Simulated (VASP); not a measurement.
A run of VASP 6.6.1 is set up as follows.

INCAR

```
SYSTEM = Mg
  ALGO = Normal
  EDIFF = 1E-7
  ENCUT = 520
  GGA = PE
  ISIF = 2
  ISMEAR = -1
  LASPH = .True.
  LCHARG = .True.
  LELF = .True.
  LREAL = .False.
  LVHAR = .True.
  LWAVE = .False.
  NBANDS = 7
  NELM = 60
  PREC = Accurate
  SIGMA = 0.08
```

The input KPOINTS:

```
k-points
0
Gamma
  13 13 13
  0 0 0
```

POSCAR

```
Mg
1.0
    0.0000000000      2.2611974869      2.2611974869
    2.2611974869      0.0000000000      2.2611974869
    2.2611974869      2.2611974869      0.0000000000
Mg
1
Direct
    0.0000000000      0.0000000000      0.0000000000
```

Potentials or basis: VASP PAW PBE potentials, release 64 (Mg).

Run with:

```sh
$ cat potpaw_PBE.64/Mg/POTCAR > POTCAR
$ mpirun -np 1 vasp_std > vasp.out
```

Question: Predict the band gap on the k mesh.

Answer: None (metal or under the smearing width).

Question: Predict the pressure.

Answer: -0.1 GPa.

The PBE single point behind this took 7.8 s on one MPI rank of Intel Xeon Platinum 8259CL (Skylake/Cascade Lake). The host was shared, so the time is rough.
